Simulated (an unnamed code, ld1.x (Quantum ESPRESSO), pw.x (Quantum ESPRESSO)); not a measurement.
# B: does the PAW potential hold in the solid?

| Item | Value |
| --- | --- |
| Element | boron (B) |
| Generator | ld1.x (Quantum ESPRESSO) 7.5 |
| Type | PAW |
| Functional | PBE |
| Relativity | scalar-relativistic |
| Frozen core | [He] |
| Valence charge | 3 |
| Reference configuration | 2s2 2p1 |
| Partial waves | 2s (bound): rcut 1.45, rcutus 1.65 bohr; 2s channel at -0.15 Ry: rcut 1.45, rcutus 1.65 bohr; 2p (bound): rcut 2.05, rcutus 2.75 bohr; 2p channel at 1.4 Ry: rcut 2.05, rcutus 2.75 bohr; 3d channel at -0.1 Ry: rcut 1.95, rcutus 2.50 bohr; 3d channel at 1.45 Ry: rcut 1.95, rcutus 2.50 bohr |
| Local potential | all-electron potential smoothed inside 2.30 bohr (lloc = -2) |
| Core correction | Bessel-smoothed model core, default radius (core density twice the valence density) |
| Augmentation charge | PSQ, radius 1.20 bohr |

Atomic tests: cutoffs needed: 6 Ry and 10 Ry (the cutoffs (Ry, on a coarse ladder) from which the occupation-weighted sum of valence levels, in a spherical-Bessel basis at the reference potential, stays within 10 and 1 mRy of its value at 400 Ry); ghost test: no extra level below or beside the all-electron valence levels (s, p, d, f tested) (spherical-Bessel basis up to 400 Ry, 20 bohr box); largest excitation error: -3.0 meV (all-electron minus pseudo) for 2s0 2p3, out of 7 test configurations.

Crystal test: diamond B in pw.x 7.5, no spin, 11³ k-points, Fermi–Dirac smearing 0.01 Ry, cutoffs 40/580 Ry. The reference is all-electron LAPW (unnamed code) with the same functional, mesh and smearing; V0 and B0 come from Birch–Murnaghan fits to the pressures at five volumes. Errors are pseudo minus all-electron; Δ is the rms difference of the E(V) curves that follow from these fits, minima aligned, over ±6 % about the mean V0. Mesh and smearing are coarse, so the numbers serve the comparison and aren't converged zero-temperature values; the lattice is a test structure that the element need not adopt.

All-electron: a0 = 4.053 Å (V0 = 8.32 Å³/atom), B0 = 175.9 GPa.

Task: How far does the potential miss the all-electron equation of state?

Result: mean pressure error (GPa): +26.68. The pressure does not cross zero within the volumes sampled, so no fit is given. The largest radius (2.75 bohr) exceeds half the bond length (1.66 bohr), so the spheres overlap, which is one possible source of error among others. This is a poor potential for the solid. The atomic tests give no hint of an error of this size, and its cause was not traced.

```
V (Å³/atom)  P all-electron (GPa)  P pseudo (GPa)
      7.899                 10.02           40.05
      8.107                  4.78           33.03
      8.315                  0.11           26.70
      8.523                 -4.05           20.95
      8.731                 -7.77           15.74
```

Task: At the middle volume, how do free energy and pressure move when the wave cutoff is lowered (ecutrho held at 580 Ry)?

Result:

```json
{"cutoff (Ry)": "18", "shift of F (meV/atom)": "+6.2", "shift of P (GPa)": "-0.53"}
{"cutoff (Ry)": "24", "shift of F (meV/atom)": "+2.6", "shift of P (GPa)": "-0.16"}
{"cutoff (Ry)": "32", "shift of F (meV/atom)": "+0.4", "shift of P (GPa)": "+0.04"}
```

The run at the middle volume (56 k-points, 7 iterations) took about 8.1 s on one core of a shared host (Neoverse-V2, 192 threads, 742 GiB, load 103).
